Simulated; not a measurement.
# Cu27H5C4N: the cost of one run

Computed with an electronic-structure code (DFT PBE+D3(BJ), scalar-relativistic, plane waves, PAW, and further levels as typed in the inputs, unless a step's input says otherwise).

### 1 Starting point

It takes space group P1 (No. 1, triclinic). Conventional cell: a = 7.669 Å, b = 7.669 Å, c = 22.174 Å, α = 90.00°, β = 90.00°, γ = 120.00°. Cu (site symmetry 1) is surrounded by 9 Cu at 2.56 Å. Only part of the 37 independent sites is listed.

Coordinates:

```cif
data_structure
_symmetry_space_group_name_H-M 'P 1'
_symmetry_Int_Tables_number 1
_cell_length_a 7.6686
_cell_length_b 7.6686
_cell_length_c 22.1742
_cell_angle_alpha 90.000
_cell_angle_beta 90.000
_cell_angle_gamma 60.000
_cell_volume 1129.30
loop_
_atom_site_label
_atom_site_type_symbol
_atom_site_fract_x
_atom_site_fract_y
_atom_site_fract_z
_atom_site_occupancy
Cu1 Cu 0.11111 0.11111 0.40588 1
Cu2 Cu 0.44444 0.11111 0.40588 1
Cu3 Cu 0.77778 0.11111 0.40588 1
Cu4 Cu 0.11111 0.44444 0.40588 1
Cu5 Cu 0.44444 0.44444 0.40588 1
Cu6 Cu 0.77778 0.44444 0.40588 1
Cu7 Cu 0.11111 0.77778 0.40588 1
Cu8 Cu 0.44444 0.77778 0.40588 1
Cu9 Cu 0.77778 0.77778 0.40588 1
Cu10 Cu 0.88889 0.22222 0.50000 1
Cu11 Cu 0.22222 0.22222 0.50000 1
Cu12 Cu 0.55556 0.22222 0.50000 1
Cu13 Cu 0.88889 0.55556 0.50000 1
Cu14 Cu 0.22222 0.55556 0.50000 1
Cu15 Cu 0.55556 0.55556 0.50000 1
Cu16 Cu 0.88889 0.88889 0.50000 1
Cu17 Cu 0.22222 0.88889 0.50000 1
Cu18 Cu 0.55556 0.88889 0.50000 1
Cu19 Cu 0.00000 0.00000 0.59412 1
Cu20 Cu 0.33333 0.00000 0.59412 1
Cu21 Cu 0.66667 0.00000 0.59412 1
Cu22 Cu 0.00000 0.33333 0.59412 1
Cu23 Cu 0.33333 0.33333 0.59412 1
Cu24 Cu 0.66667 0.33333 0.59412 1
Cu25 Cu 0.00000 0.66667 0.59412 1
Cu26 Cu 0.33333 0.66667 0.59412 1
Cu27 Cu 0.66667 0.66667 0.59412 1
N1 N 0.67747 0.61186 0.71138 1
C1 C 0.46446 0.73775 0.71138 1
C2 C 0.37734 0.61186 0.71138 1
C3 C 0.53651 0.40816 0.71138 1
C4 C 0.72200 0.40816 0.71138 1
H1 H 0.78628 0.66211 0.71363 1
H2 H 0.38315 0.90037 0.71363 1
H3 H 0.21827 0.66211 0.71363 1
H4 H 0.51951 0.27659 0.71363 1
H5 H 0.87056 0.27659 0.71363 1
```

### 2 Relaxing the atoms: Cu27H5C4N slab, no spin

Contents of input.yaml:

```yaml
crystal:
  lattice:
    - [7.668573042, 0.0, 0.0]
    - [3.834286521, 6.6411790651, 0.0]
    - [0.0, 0.0, 22.1742424462]
  atoms:
    - { symbol: Cu, position: [0.1111111111, 0.1111111111, 0.4058763235] }
    - { symbol: Cu, position: [0.4444444444, 0.1111111111, 0.4058763235] }
    - { symbol: Cu, position: [0.7777777778, 0.1111111111, 0.4058763235] }
    - { symbol: Cu, position: [0.1111111111, 0.4444444444, 0.4058763235] }
    - { symbol: Cu, position: [0.4444444444, 0.4444444444, 0.4058763235] }
    - { symbol: Cu, position: [0.7777777778, 0.4444444444, 0.4058763235] }
    - { symbol: Cu, position: [0.1111111111, 0.7777777778, 0.4058763235] }
    - { symbol: Cu, position: [0.4444444444, 0.7777777778, 0.4058763235] }
    - { symbol: Cu, position: [0.7777777778, 0.7777777778, 0.4058763235] }
    - { symbol: Cu, position: [-0.1111111111, 0.2222222222, 0.5] }
    - { symbol: Cu, position: [0.2222222222, 0.2222222222, 0.5] }
    - { symbol: Cu, position: [0.5555555556, 0.2222222222, 0.5] }
    - { symbol: Cu, position: [-0.1111111111, 0.5555555556, 0.5] }
    - { symbol: Cu, position: [0.2222222222, 0.5555555556, 0.5] }
    - { symbol: Cu, position: [0.5555555556, 0.5555555556, 0.5] }
    - { symbol: Cu, position: [-0.1111111111, 0.8888888889, 0.5] }
    - { symbol: Cu, position: [0.2222222222, 0.8888888889, 0.5] }
    - { symbol: Cu, position: [0.5555555556, 0.8888888889, 0.5] }
    - { symbol: Cu, position: [0.0, 0.0, 0.5941236765] }
    - { symbol: Cu, position: [0.3333333333, 0.0, 0.5941236765] }
    - { symbol: Cu, position: [0.6666666667, 0.0, 0.5941236765] }
    - { symbol: Cu, position: [0.0, 0.3333333333, 0.5941236765] }
    - { symbol: Cu, position: [0.3333333333, 0.3333333333, 0.5941236765] }
    - { symbol: Cu, position: [0.6666666667, 0.3333333333, 0.5941236765] }
    - { symbol: Cu, position: [0.0, 0.6666666667, 0.5941236765] }
    - { symbol: Cu, position: [0.3333333333, 0.6666666667, 0.5941236765] }
    - { symbol: Cu, position: [0.6666666667, 0.6666666667, 0.5941236765] }
    - { symbol: "N", position: [0.6774688522, 0.6118573898, 0.7113768366] }
    - { symbol: C, position: [0.4644572741, 0.7377521186, 0.7113768366] }
    - { symbol: C, position: [0.3773404246, 0.6118573898, 0.7113768366] }
    - { symbol: C, position: [0.5365108288, 0.4081554398, 0.7113768366] }
    - { symbol: C, position: [0.7220003981, 0.4081554398, 0.7113768366] }
    - { symbol: H, position: [0.7862840261, 0.6621102667, 0.7136317051] }
    - { symbol: H, position: [0.3831464112, 0.9003738442, 0.7136317051] }
    - { symbol: H, position: [0.2182723738, 0.6621102667, 0.7136317051] }
    - { symbol: H, position: [0.5195122297, 0.2765917, 0.7136317051] }
    - { symbol: H, position: [0.8705627369, 0.2765917, 0.7136317051] }
scf:
  occupations: { method: gaussian, width: 0.1 }
output:
  forces: true
  write_density: true
  write_potential: true
  elf: true
  volumetric_format: npy
hamiltonian:
  xc: pbe
  dispersion: d3bj
kpoints:
  mp_grid: { grid: [4, 4, 1] }
efield:
  axis: 3
  dipole_correction: true
relax:
  f_tol: 0.01
  max_steps: 70
  constraints: [{ sites: [0, 1, 2, 3, 4, 5, 6, 7, 8] }]
  escape_saddle: false
```

Command:

```
> dft run input.yaml --threads 8 --pin off --max-ram 15360MiB --backend cpu --events-out ev --progress --plain --runs-dir out
```

**Question.** How long does this run take on 8 threads of Intel Xeon 6975P-C (Granite Rapids), shared host, and how much memory does it need?

About 12 min, with a peak of 12 GiB.
